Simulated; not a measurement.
# Zn started midway between two neighbours in spinel ZnGa2O4, 57 atoms, charge 0 (first site at 0.494, 0.494, 0.381 in fractions of the cell)

All numbers come from an electronic-structure code (PAW, plane waves, no spin–orbit coupling) at the single k point (¼, ¼, ¼) without its symmetry partners. The atoms were relaxed with PBEsol in a fixed cell; other functionals are single points on those atoms unless said otherwise. The valence top and gap of the host come from its small cell on a dense mesh, with the band extrema sought between the mesh points, lined up by the mean potential, PBEsol gap 2.50 eV, r²SCAN gap 3.20 eV.

Relaxed structure:

```xyz
57
Lattice="8.3400 0.0000 0.0000 0.0000 8.3400 0.0000 0.0000 0.0000 8.3400" Properties=species:S:1:pos:R:3 pbc="T T T"
Zn    7.3162    3.1021    3.1192
Zn    3.0986    7.3197    3.1192
Zn    3.0527    3.0562    7.4176
Zn    1.0013    1.0049    1.0434
Zn    7.3387    7.3422    7.3839
Zn    5.2114    5.2149    0.5913
Zn    5.1868    0.9856    5.2302
Zn    0.9820    5.1903    5.2303
Zn    5.0398    5.0432    3.0037
Ga    4.1244    0.0080    0.0039
Ga    6.2479    2.0295    8.3384
Ga    6.2090    8.3059    2.0943
Ga    0.0044    4.1280    0.0039
Ga    2.0260    6.2515    8.3384
Ga    0.0128    0.0163    4.1361
Ga    3.8772    3.8809    4.5702
Ga    1.9911    1.9946    4.1108
Ga    2.0780    4.1598    2.0656
Ga    4.1562    2.0815    2.0657
Ga    6.4072    6.4108    4.4889
Ga    2.0532    8.3364    6.2638
Ga    6.2950    4.1176    6.2366
Ga    8.3024    6.2125    2.0943
Ga    8.3329    2.0568    6.2638
Ga    4.1141    6.2985    6.2366
O     4.2432    0.0886    1.9786
O     6.1406    1.9808    2.0097
O     4.2663    1.9279    0.0714
O     6.1373    0.0741    0.1173
O     0.0851    4.2468    1.9787
O     1.9773    6.1442    2.0097
O     0.0706    6.1408    0.1173
O     1.9244    4.2699    0.0713
O     0.0740    0.0775    6.1616
O     1.9738    1.9774    6.1552
O     0.0565    1.9519    4.2635
O     1.9485    0.0599    4.2635
O     2.1502    2.1538    2.1538
O     4.0031    4.0067    1.7087
O     3.9812    2.0154    4.0743
O     2.0117    3.9847    4.0743
O     4.2602    4.2638    6.3791
O     6.1486    6.1522    6.3406
O     4.4014    6.5070    4.3420
O     6.5035    4.4049    4.3421
O     6.2826    6.2861    2.0850
O     8.1954    8.1990    2.1563
O     8.2831    6.3996    4.0804
O     6.3961    8.2867    4.0804
O     6.3357    2.1417    6.3283
O     8.2699    4.0321    6.3834
O     8.2257    2.1287    8.2484
O     6.4046    3.9901    8.2050
O     2.1382    6.3393    6.3282
O     4.0285    8.2734    6.3833
O     3.9866    6.4081    8.2050
O     2.1252    8.2293    8.2484
```

Chemical potentials μ are those of reference phases of the elements at zero temperature by the same functional (the usual solids, diamond for C, grey Sn, and the molecules H2, N2, O2, F2, Cl2, Br2 and S8).

```csv
functional,E(defect) − E(host) − Σ nμ + q·E_VBM (eV),monopole (eV),alignment (eV),formation energy at E_F = VBM (eV),moment (μB),"wall time, shared host"
PBEsol,5.43,0.00,0.00,5.43,0 (no spin),22 s on NVIDIA H100 (relaxation)
r²SCAN,5.94,0.00,0.00,5.94,0 (no spin),8.2 s on NVIDIA H100
```

r²SCAN one-electron levels near the gap (the ten most localised at most), from the host's valence top:

| level (eV) | spin | filling | atoms sharing it | element of the atom with most weight |
| --- | --- | --- | --- | --- |
| -0.01 | both | 2.00 | 35.3 | spread |
| 0.05 | both | 2.00 | 30.2 | spread |
| 0.05 | both | 2.00 | 33.8 | spread |
| 0.10 | both | 2.00 | 32.2 | spread |
| 0.19 | both | 2.00 | 26.3 | spread |
| 0.20 | both | 2.00 | 30.1 | spread |
| 0.28 | both | 2.00 | 34.2 | spread |
| 0.31 | both | 2.00 | 22.2 | spread |
| 0.39 | both | 2.00 | 28.3 | spread |
| 0.44 | both | 2.00 | 17.7 | spread |

All elements are taken at their own reference at once; growth conditions shift these energies, within the limits that competing phases set.

One k point and a cell of this size can leave errors of several tenths of an eV in such numbers.
